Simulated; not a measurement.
# CaBr₂ (P6_3/mmc) at 2 levels of theory

One geometry, relaxed with PBE; plane waves with PAW potentials, scalar-relativistic. No spin polarisation. Gaps are the least over mesh and band path; pressure is positive in compression.

Space group P6_3/mmc (No. 194). a = 4.112 Å, b = 4.112 Å, c = 15.188 Å, α = 90.00°, β = 90.00°, γ = 120.00°
```json
{"atom": "Ca", "site": "2b", "symmetry": "-6m2", "x": "0.0000", "y": "0.0000", "z": "0.2500"}
{"atom": "Br", "site": "4f", "symmetry": "3m.", "x": "0.3333", "y": "0.6667", "z": "0.3655"}
```

```csv
level,cutoff (eV),k mesh,gap (eV),pressure (GPa)
PBE,420,6×6×2,4.05,0.0
```

Task: What comes out on the same cell with r2SCAN?

Result:
```json
{"level": "r2SCAN", "cutoff (eV)": "500", "k mesh": "6×6×2", "gap (eV)": "4.50", "pressure (GPa)": "-0.5"}
```

The cell holds layers, chains or molecules and no dispersion correction was added, so their binding is poorly described.

It was reached by relaxing an invented guess, and it needn't be the stable form of this composition.

Wall times with 6 atoms in the input, where recorded: PBE cell relaxation, 11 s; PBE single point, 57 s; r2SCAN single point, 88 s. They ran on one thread of Arm Neoverse V2. The times give a sense of scale, and aren't a controlled comparison. The hosts were shared, so the times are rough. The program was a development build.
